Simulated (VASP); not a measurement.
A run of VASP 6.6.1:

The input INCAR:

```
SYSTEM = ZrO2
ALGO     = Normal         ! electronic algorithm
DIPOL    = 0.5 0.5 0.303
EDIFF    = 1E-6           ! SCF threshold, eV
ENCUT    = 520            ! plane-wave cutoff, eV
GGA      = PE             ! functional
IDIPOL   = 3            
ISIF     = 2              ! what is computed and relaxed
ISMEAR   = 0              ! smearing method
LASPH    = .True.         ! aspherical terms in the spheres
LCHARG   = .False.        ! write CHGCAR
LDIPOL   = .True.       
LREAL    = .False.        ! projectors in reciprocal space
LWAVE    = .False.        ! write WAVECAR
NBANDS   = 19             ! bands
NELM     = 100            ! most SCF steps
PREC     = Accurate       ! precision mode
SIGMA    = 0.02           ! smearing width, eV
```

KPOINTS

```
k-points
0
Gamma
  12 12 1
  0 0 0
```

Contents of POSCAR:

```
ZrO2
1.0
    3.2765933791     -0.0000002639      0.0000000000
   -1.6382964610      2.8376132362      0.0000000000
    0.0000000000      0.0000000000     28.0328830400
Zr O
1 2
Direct
    0.0000000000      0.0000000000      0.3032153342
    0.6666666667      0.3333333333      0.3376248847
    0.3333333333      0.6666666667      0.2688057837
```

Potentials or basis: VASP PAW PBE potentials, release 64 (Zr_sv, O).

The run is started by

```bash
$ cat potpaw_PBE.64/Zr_sv/POTCAR potpaw_PBE.64/O/POTCAR > POTCAR
$ mpirun -np 1 vasp_std > vasp.out
```

Hardware: 1 thread of Intel(R) Xeon(R) Platinum 8375C CPU @ 2.90GHz (Ice Lake) (shared host).

Question: How long does it take, and how much memory?

Answer: It took 84 s on 1 thread of Intel(R) Xeon(R) Platinum 8375C CPU @ 2.90GHz (Ice Lake), with other jobs on the host, peak memory 0.35 GiB. Counts: scf iterations 22, k points 19.
